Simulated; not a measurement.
Calculated with an electronic-structure code: EuPd2, settings compared

The command:

```bash
dft run input.yaml --threads 1 --pin off --max-ram 2560MiB --backend cpu --events-out ev --progress --plain --runs-dir out
```

Input:

```yaml
crystal:
  lattice:
    - [0.0, 4.21969257, 0.0]
    - [4.21969257, 0.0, 0.0]
    - [2.10984628, 2.10984628, -5.13837886]
  atoms:
    - { symbol: Pd, position: [0.75, 0.25, 0.5] }
    - { symbol: Pd, position: [0.25, 0.75, 0.5] }
    - { symbol: Eu, position: [0.0, 0.0, 0.0], spin: 6.8 }
kpoints:
  mp_grid: { grid: [5, 5, 5], shift: [0, 0, 0] }
magnetization:
  spin_polarized: true
scf:
  occupations: { method: fermi_dirac }
hamiltonian:
  pseudopotentials: { kind: paw }
  xc: pbe
basis:
  ecutwfc: 420
output:
  forces: true
  stress: true
  eigenvalues: true
  write_density: true
  write_potential: true
  elf: true
  volumetric_format: npy
```

Origin of the cell: a known structure type with other elements, at an estimated volume, so it need not be a known compound.

The smearing width isn't typed, so it takes its default of 0.1 eV.

Output of this run (shortened):

```
SCF iter   1: F=—  HF=-22715.119953 eV  Δρ=9.43e-2  dr2=4.29e1  dr2_m=5.86e-1  M=7.187 μB ∫|m|=7.616 μB
SCF iter   2: F=—  HF=-22712.180005 eV  Δρ=2.08e-2  dr2=4.67e-1  dr2_m=1.22e-1  M=6.729 μB ∫|m|=6.938 μB  defer=30
SCF iter   3: F=—  HF=-22712.266020 eV  Δρ=1.72e-2  dr2=2.92e-1  dr2_m=8.41e-2  M=6.751 μB ∫|m|=6.959 μB  defer=30
SCF iter   4: F=—  HF=-22712.601385 eV  Δρ=3.94e-3  dr2=6.27e-2  dr2_m=1.85e-3  M=6.848 μB ∫|m|=7.039 μB  defer=30
SCF iter   5: F=—  HF=-22712.613011 eV  Δρ=4.73e-3  dr2=5.00e-2  dr2_m=3.15e-3  M=6.890 μB ∫|m|=7.074 μB  defer=30
[… 7 lines left out …]
SCF iter  13: F=—  HF=-22712.632529 eV  Δρ=6.43e-6  dr2=5.51e-8  dr2_m=8.29e-9  M=6.933 μB ∫|m|=7.109 μB  defer=28
SCF iter  14: F=—  HF=-22712.632529 eV  Δρ=5.49e-6  dr2=2.89e-8  dr2_m=6.48e-9  M=6.933 μB ∫|m|=7.109 μB  defer=28
SCF iter  15: F=—  HF=-22712.632529 eV  Δρ=1.45e-6  dr2=3.23e-9  dr2_m=4.21e-10  M=6.933 μB ∫|m|=7.109 μB  defer=28
SCF iter  16: F=—  HF=-22712.632529 eV  Δρ=1.16e-5  dr2=1.38e-7  dr2_m=2.79e-8  M=6.933 μB ∫|m|=7.109 μB  defer=28
SCF iter  17: F=-22712.632529 eV  HF=-22712.632529 eV  Δρ=1.02e-7  dr2=3.49e-11  dr2_m=1.76e-12  M=6.933 μB ∫|m|=7.109 μB
SCF 1 converged in 17 iterations: F = -22712.632529 eV  dr2 = 3.49e-11
the search or the solves at the SCF's close seem to have found levels that the self-consistency loop had missed (the run counts 1). By its estimate they hold under 1e-12 electrons; where the […]
SCF converged after 17 iterations
Magnetization: 6.9329 μB (29.9664 up, 23.0336 down)
Absolute magnetization: 7.1095 μB (∫|ρ↑−ρ↓|, with the PAW one-centre terms)
Spin contamination: 0.0613 ħ² per cell (⟨S²⟩ above its minimum at these occupations)
Per-site moments (μB) at R_I (Å): [(-0.037168, 1.230806), (-0.037168, 1.230806), (6.784065, 1.371349)]
Free energy (F): -22712.632529 eV
Harris-Foulkes:  -22712.632529 eV  (|F-HF|=1.46e-11)
Internal energy: -22712.495346 eV  (E = F + TS)
E sigma→0 (E₀):  -22712.563937 eV
Entropy (-TS):   -0.137183 eV (-45.728 meV/atom)
Fermi energy:    9.435643 eV
--- Per-component energies (eV) ---
  E_band       = -657.836366
  E_kinetic    = 1374.723458
  E_local      = -7843.671622  (includes V_loc(G=0)·N_el)
  E_nonlocal   = 908.411665
  E_hartree    = 3203.066037
  E_xc         = -510.232206
  E_vxc        = -619.831344  (∫ρ·V_xc dr)
  E_paw        = -13889.704988  (= ΣΔE_a)
  E_vpaw       = -883.601144  (= ΣTr[D̂ρ^β])
  E_aug_tail   = 0.000433  (compensation charges beyond the density's cutoff)
  E_ewald      = -5955.088122
  E_smearing   = -0.137183  (= −TS)
  Σ components = -22712.632529   (vs F -22712.632529, Δ=0.00e0)
--- Forces (eV/Å), atoms counted from 1 ---
  atom   1  Pd    -0.000000     0.000000     0.000000
  atom   2  Pd     0.000000    -0.000000    -0.000000
  atom   3  Eu    -0.000000     0.000000     0.000000
  max |Σ_I F_I| component: 1.04e-17 eV/Å
--- Stress (GPa, compression-positive) ---
       -9.215195      -0.000000      -0.000000
       -0.000000      -9.215195      -0.000000
       -0.000000      -0.000000     -10.671088
  P = ⅓ Tr σ = -9.7005 GPa (-97.005 kbar)
```

The same input was run again with these changes:

1. `scf.occupations.method` fermi_dirac → tetrahedron_uncorrected; `scf.mixing.preconditioner` default → kerker_dos; `kpoints.mp_grid.grid` [5, 5, 5] → [2, 2, 2]
2. `hamiltonian.pseudopotentials` { kind: paw } → { kind: nc }
3. `scf.n_extra_bands` default → 32; `hamiltonian.xc` pbe → pbesol
4. `basis.ENCUT` default → 60; `scf.max_iter` default → 50

```
 run            end  SCF iterations  P (GPa)  max force component (eV/Å)  moment (μB)  ΔE(σ→0) (meV/atom)
base      converged              17    -9.70                       0.000         6.93                   0
   1      converged              40   -10.42                       0.000         7.08               91.16
   2  input refused               0        –                           –            –                   –
   3      converged              14   -12.37                       0.000         6.91                   –
   4  input refused               0        –                           –            –                   –
```

Energies are compared only where functional, datasets, charge and starting cell are the same.

Not properties of the system: run 1 (too coarse or loose: `kpoints.mp_grid.grid` = [2, 2, 2]).

Caveats of the base run: f shells without a U or exact exchange are poorly placed; no spin-orbit coupling, though heavy elements are present; one start, so the magnetic state may not be the lowest; the k mesh is coarse if the cell is a metal.

Time of the base run: 7.2 s of wall time on 1 CPU thread(s) of a shared host, from the program's own first density.
